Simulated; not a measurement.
Put MgTe2 in P4/mmm (No. 123): Mg on 1d; Te on 2f. A trial structure of MgTe2 was built thus: Mg between sheets of the Te type, stage 1 (sites filled 1 of 2). A sheet's type names the database crystal that the layer was cut from.

Computed with DFT PBE, scalar-relativistic, plane waves, PAW. Cutoff 420 eV, Γ-centred mesh, Gaussian smearing, no spin polarisation.

Formation energies are uncorrected and refer to the elements' standard structures at the same level.

Problem. Give the relaxed lattice parameters and positions.

Solution.

Space group P4/mmm (No. 123). a = 4.687 Å, b = 4.687 Å, c = 4.173 Å, α = 90.00°, β = 90.00°, γ = 90.00°
```
atom  site  symmetry       x       y       z
  Mg    1d     4/mmm  0.5000  0.5000  0.5000
  Te    2f      mmm.  0.0000  0.5000  0.0000
```

Around Mg lie 8 Te at 3.14 Å; Te has 4 Mg at 3.14 Å and 4 Te at 3.31 Å. Another local minimum with the same sites may exist.

Problem. And its energy and gap?

Solution. The energy over the elements is −0.27 eV/atom. The gap on the 10×10×12 mesh of the 3-atom cell is 0 eV (a metal). A negative formation energy is needed for stability but isn't enough: competing phases decide.

The last run used Gaussian smearing of 0.10 eV. These runs have no spin–orbit coupling, which can matter for Te. The reference form of Te is held partly by dispersion forces, which this level lacks. A structure relaxed within its symmetry needn't be a true minimum.

Wall time of the runs with 3 atoms in the input, where recorded: PBE single point, 3.6 s; PBE cell relaxation (2 runs), 1.9 to 2.1 min each. They ran on one thread of Arm Neoverse N1. Launch command: `dft run input.yaml --threads 1 --pin off --max-ram 2048MiB --backend cpu --events-out ev --progress --plain --runs-dir out`. The times give a sense of scale, and aren't a controlled comparison. The hosts were shared, so the times are rough. The program was a development build.
